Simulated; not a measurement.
# Structures of Ba3B: which is lowest?

Plane-wave DFT with scalar-relativistic PAW potentials, cutoff 420 eV, Γ-centred meshes chosen by cell and gap, Gaussian smearing with energies taken to zero width. Every cell was relaxed (cell and atoms) in a run of its own, within the symmetry of its start. Functional: PBE.

Relaxed structures (starts from databases or built by putting these elements on another compound's sites):
A. Fm-3m, 4 atoms in the computed cell, a = 8.003 Å; sites (symmetry × multiplicity) Ba -43m × 8 + m-3m × 4, B m-3m × 4; start: built
B. Pm-3m, 4 atoms in the computed cell, a = 5.252 Å; sites (symmetry × multiplicity) Ba 4/mm.m × 3, B m-3m × 1; start: built

Q: Rank them by energy. Could pressure change the order?

A:
```csv
structure,group,E − E(lowest) (meV/atom),V (Å³/atom),gap on mesh (eV)
B,Pm-3m,0.0,36.21,0.00
A,Fm-3m,26.0,32.04,0.00
```

B is lowest, 26 meV/atom under A. A is denser by 4.17 Å³/atom, so pressure favours it: ΔE/ΔV, with ΔE in eV and 1 eV/Å³ = 160.2 GPa, gives about 1.0 GPa for equal enthalpy if both cells were rigid, a rough figure since the two compress differently. Other structures may lie lower than all of these, and vibrations aren't counted.

Spin-orbit coupling is left out, which matters for the bands of heavy elements.

Time and hardware: of two timed runs behind this (PBE cell relaxation; inputs of 4 atoms), the shorter took 19 s of wall time and the longer 27 s, on one thread of Arm Neoverse V1. Launch command: `dft run input.yaml --threads 1 --pin off --max-ram 2560MiB --backend cpu --events-out ev --progress --plain --runs-dir out`. The hosts were shared with other jobs. The program was a development build.
